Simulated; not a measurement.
Al3GaSb4, ordered on the zincblende lattice (Pmm2) with 8 atoms a cell at its r2SCAN geometry, run in a plane-wave code at 2 levels of theory. (Calculated; non-magnetic; the phase may be known or hypothetical.)

The PBE+SOC input:
```yaml
crystal:
  lattice:
    - [4.3647709989, 0.0, 0.0]
    - [0.0, 8.7232108792, 0.0]
    - [0.0, 0.0, 6.160405373]
  atoms:
    - { symbol: Al, position: [0.0, 0.7490639875, 6.0844e-05] }
    - { symbol: Sb, position: [0.5, 0.7491234777, 0.2504158078] }
    - { symbol: Al, position: [0.5, 0.0, 0.5006097179] }
    - { symbol: Sb, position: [0.0, 0.0, 0.7510075409] }
    - { symbol: Al, position: [0.0, 0.2509360125, 6.0844e-05] }
    - { symbol: Sb, position: [0.5, 0.2508765223, 0.2504158078] }
    - { symbol: Ga, position: [0.5, 0.5, 0.4996640108] }
    - { symbol: Sb, position: [0.0, 0.5, 0.7477654269] }
kpoints:
  mp_grid: { grid: [6, 4, 4] }
  band_path:
    path:
      - [0.0, 0.0, 0.0]
      - [0.5, 0.0, 0.0]
      - [0.5, 0.5, 0.0]
      - [0.0, 0.5, 0.0]
      - [0.0, 0.0, 0.5]
      - [0.5, 0.0, 0.5]
      - [0.5, 0.5, 0.5]
      - [0.0, 0.5, 0.5]
    npoints: 1
hamiltonian:
  xc: pbe
scf:
  occupations: { method: fermi_dirac, width: 0.02 }
  n_extra_bands: 12
magnetization:
  noncollinear: true
  spin_orbit: true
output:
  forces: true
  stress: true
  eigenvalues: true
```

Main results, then, where recorded, the levels near the gap in eV from the Fermi energy (columns number the bands from 0), one row a point of the path (Γ, X, S, Y, Z, U, R, T):
```
Crystal: 8 atoms, lattice volume = 234.556 Å³
Symmetry: 4 space group operations + 4 with time reversal
Magnetic group: BNS 25.58 (UNI 156)
```
```
Basis set: ecut = 420 eV, 4571 PW (Γ)
k-points: 36 of 96 (time reversal used)
SCF 1 converged in 9 iterations: F = -31344.522908 eV  dr2 = 1.63e-8
Free energy (F): -31344.522908 eV
Fermi energy:    6.905197 eV
--- Forces (eV/Å), atoms counted from 1 ---
  atom   1  Al      0.00000      0.00404      0.00026
  atom   2  Sb      0.00000      0.04604    -0.03050
  atom   3  Al      0.00000      0.00000    -0.00677
  atom   4  Sb      0.00000      0.00000    -0.00028
  atom   5  Al      0.00000    -0.00404      0.00026
  atom   6  Sb      0.00000    -0.04604    -0.03050
  atom   7  Ga      0.00000      0.00000      0.00542
  atom   8  Sb      0.00000      0.00000      0.06211
--- Stress (GPa, compression-positive) ---
        1.375734       0.000000       0.000000
        0.000000       1.366236       0.000000
        0.000000       0.000000       1.354880
  P = ⅓ Tr σ = 1.3656 GPa (13.656 kbar)
```
```tsv
band_74	band_75	band_76	band_77	band_78	band_79	band_80	band_81	band_82	band_83	band_84	band_85	band_86	band_87
-1.518	-1.518	-0.963	-0.963	-0.288	-0.288	-0.285	-0.285	0.438	0.438	0.760	0.760	0.937	0.937
-2.612	-2.612	-2.598	-2.598	-1.532	-1.532	-1.509	-1.509	0.609	0.609	0.762	0.762	0.767	0.767
-2.664	-2.664	-2.649	-2.649	-2.485	-2.485	-2.470	-2.470	1.464	1.464	1.697	1.697	1.783	1.783
-1.813	-1.813	-1.571	-1.571	-0.764	-0.764	-0.657	-0.657	1.075	1.075	1.123	1.123	1.615	1.615
-1.660	-1.660	-1.635	-1.635	-1.282	-1.282	-1.254	-1.254	0.273	0.273	0.785	0.785	1.102	1.102
-1.659	-1.659	-1.637	-1.637	-1.281	-1.281	-1.252	-1.252	0.364	0.364	0.789	0.789	3.139	3.139
-2.197	-2.197	-2.171	-2.171	-2.076	-2.076	-2.035	-2.035	1.837	1.837	2.234	2.234	2.272	2.272
-1.723	-1.723	-1.682	-1.682	-1.641	-1.641	-1.573	-1.573	1.179	1.179	1.650	1.650	1.669	1.669
```

PBE+SOC gives an indirect gap of 0.56 eV, from Γ to Z; the least direct gap is 0.72 eV at Γ.

Question: In the first input these blocks are replaced (the band path and keys that only write files left aside):
```yaml
hamiltonian:
  xc: r2scan
scf:
  occupations: { method: fixed }
  n_extra_bands: 6
```
(magnetization left out)
What comes out?

Answer:
```
Basis set: ecut = 500 eV, 5963 PW (Γ)
k-points: 36 of 96 (time reversal used)
SCF 1 converged in 7 iterations: F = -31410.061456 eV  dr2 = 5.72e-8
Free energy (F): -31410.061456 eV
Fermi energy:    6.243262 eV
--- Forces (eV/Å), atoms counted from 1 ---
  atom   1  Al      0.00000      0.00161    -0.00034
  atom   2  Sb      0.00000    -0.00072    -0.00017
  atom   3  Al      0.00000      0.00000    -0.00049
  atom   4  Sb      0.00000      0.00000      0.00070
  atom   5  Al      0.00000    -0.00161    -0.00034
  atom   6  Sb      0.00000      0.00072    -0.00017
  atom   7  Ga      0.00000      0.00000    -0.00159
  atom   8  Sb      0.00000      0.00000      0.00239
--- Stress (GPa, compression-positive) ---
       -0.006120       0.000000       0.000000
        0.000000      -0.002843       0.000000
        0.000000       0.000000      -0.001260
  P = ⅓ Tr σ = -0.0034 GPa (-0.034 kbar)
```
```tsv
band_37	band_38	band_39	band_40	band_41	band_42	band_43
-1.076	-0.007	-0.001	0.000	1.314	1.514	1.823
-2.346	-2.342	-1.077	-1.064	1.338	1.516	1.519
-2.196	-2.167	-2.165	-2.150	2.229	2.498	2.550
-1.237	-1.155	-0.300	-0.192	1.832	1.904	2.488
-1.020	-1.007	-0.989	-0.974	1.068	1.668	1.881
-1.014	-1.010	-0.987	-0.973	1.191	1.671	3.958
-1.726	-1.712	-1.689	-1.659	2.657	3.107	3.129
-1.331	-1.303	-1.282	-1.190	1.956	2.490	2.545
```
r2SCAN gives an indirect gap of 1.07 eV, from Γ to Z; the least direct gap is 1.31 eV at Γ. The mean stress is close to zero (0.00 GPa).

Totals of different functionals, or with and without spin-orbit coupling, can't be compared.

Only the levels marked +SOC include spin-orbit coupling.

Cost: 5 timed runs behind this (inputs of 8 atoms) took 31 s to 2.3 min of wall time each (median 41 s), on 2 threads of AMD EPYC 7R13 (Zen 3), plus one NVIDIA H100 GPU for one of the runs. Among them: r2SCAN single point, 31 s on 2 threads; PBE band structure, 38 s on 2 threads; PBE relaxation, 56 s on 2 threads; r2SCAN relaxation, 2.3 min on 2 threads. Launch command of the longest: `dft run input.yaml --threads 2 --pin off --max-ram 29491MiB --backend cpu --events-out ev --progress --plain --runs-dir out`. This isn't a like-for-like benchmark. The hosts were shared, so the times are rough. The program was a development build.
